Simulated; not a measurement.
**TiRu: a single-point run**

Aim: a sound single-point run of TiRu. The structure is shown as the input types it.

Computed with an electronic-structure code (DFT, PBE, norm-conserving pseudopotentials, the program's default files, scalar-relativistic, unless a step's input says otherwise).

1 further run of the same task is left out (it didn't finish).

### Step 1. Starting point

The structure is cubic, space group Pm-3m (No. 221). The conventional cell has a = 3.067 Å, b = 3.067 Å, c = 3.067 Å, α = 90.00°, β = 90.00°, γ = 90.00°. Ti (site symmetry m-3m) is surrounded by 8 Ru at 2.66 Å. Around Ru (site symmetry m-3m) lie 8 Ti at 2.66 Å.

Structure file:

```
Ti Ru
1.0
     3.06700    0.00000    0.00000
     0.00000    3.06700    0.00000
     0.00000    0.00000    3.06700
Ti Ru
1 1
Cartesian
  1.5335 1.5335 1.5335
  0.0000 0.0000 0.0000
```

### Step 2. The run

input.yaml reads:

```yaml
crystal:
  lattice:
    - [3.067, 0.0, 0.0]
    - [0.0, 3.067, 0.0]
    - [0.0, 0.0, 3.067]
  atoms:
    - { symbol: Ti, position: [0.5, 0.5, 0.5] }
    - { symbol: Ru, position: [0.0, 0.0, 0.0] }
kpoints:
  mp_grid: { grid: [12, 12, 12] }
scf:
  occupations: { method: fermi_dirac, width: 0.05 }
hamiltonian:
  xc: pbe
  pseudopotentials: { kind: nc }
output:
  forces: true
  stress: true
  eigenvalues: true
  efg: { contact_densities: true }
  populations: true
```

Launch:

```
> dft run input.yaml --threads 1 --pin off --max-ram 2048MiB --backend cpu --events-out ev --progress --plain --runs-dir out
```

What happens when this is run?

The program refused the input before any cycle. The line that matters: «output.efg without hamiltonian.pseudopotentials.kind: paw|paw_fr|all_electron or hamiltonian.pseudopotentials.kind: all_electron — the all-electron EFG reconstruction needs the PAW one-centre densities; drop the efg request ...»

What was asked isn't available in this combination.

The cure: leave the request out or change the method.

The run behind this (2 atoms in its input) lasted 0.03 s of wall time on one thread of Arm Neoverse V1. The host was shared with other jobs. The program was a development build.
